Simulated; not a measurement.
Two states of V2NiSe3

```
Ni V Se
1.0
     0.10947    3.29643    0.01101
     6.35533   -1.44216   -0.00182
     2.74073    0.07065   -5.27914
Ni V Se
1 2 3
Direct
  0.98138 0.02176 0.99917
  0.71650 0.49240 0.30268
  0.22622 0.51110 0.71388
  0.64119 0.26318 0.03866
  0.37626 0.75103 0.95507
  0.10578 0.23239 0.55617
```

The numbers come from plane-wave PAW DFT: r2SCAN, 500 eV, 6×3×4 (shifted by 0.5, 0, 0 steps) k points, methfessel-paxton occupations (width 0.0216 eV). Nothing was relaxed. The cell carries a charge of +1 e on a uniform background.

State A: Ni1 up, V2 down, V3 down (collinear spin). State B: Ni1 up, V2 down, V3 up (collinear spin).

Q: Compare the two self-consistent states.

A: State A is lower by 9.8 meV an atom at zero smearing. So small a gap isn't resolved on this mesh where a state is a metal.

```
state  free energy (meV/atom)  largest moment in a small sphere (μB)  net moment (μB/cell)  gap on mesh (eV)  pressure (GPa)  largest force (eV/Å)
    A                     0.0                                   1.79                  3.00             metal             n/a                  1.94
    B                     9.8                                   1.68                  1.00             metal             n/a                  1.81
```

Origin: a cell with a point defect, so it need not be a known compound. Caveats: the k mesh is coarse if the cell is a metal; atoms or cell far from equilibrium; charged cell with a uniform background.

Time and hardware: of two timed runs behind this (inputs of 6 atoms), the shorter needed 2.8 min of wall time and the longer 5.2 min, on one thread (processor not recorded). The program was a development build.
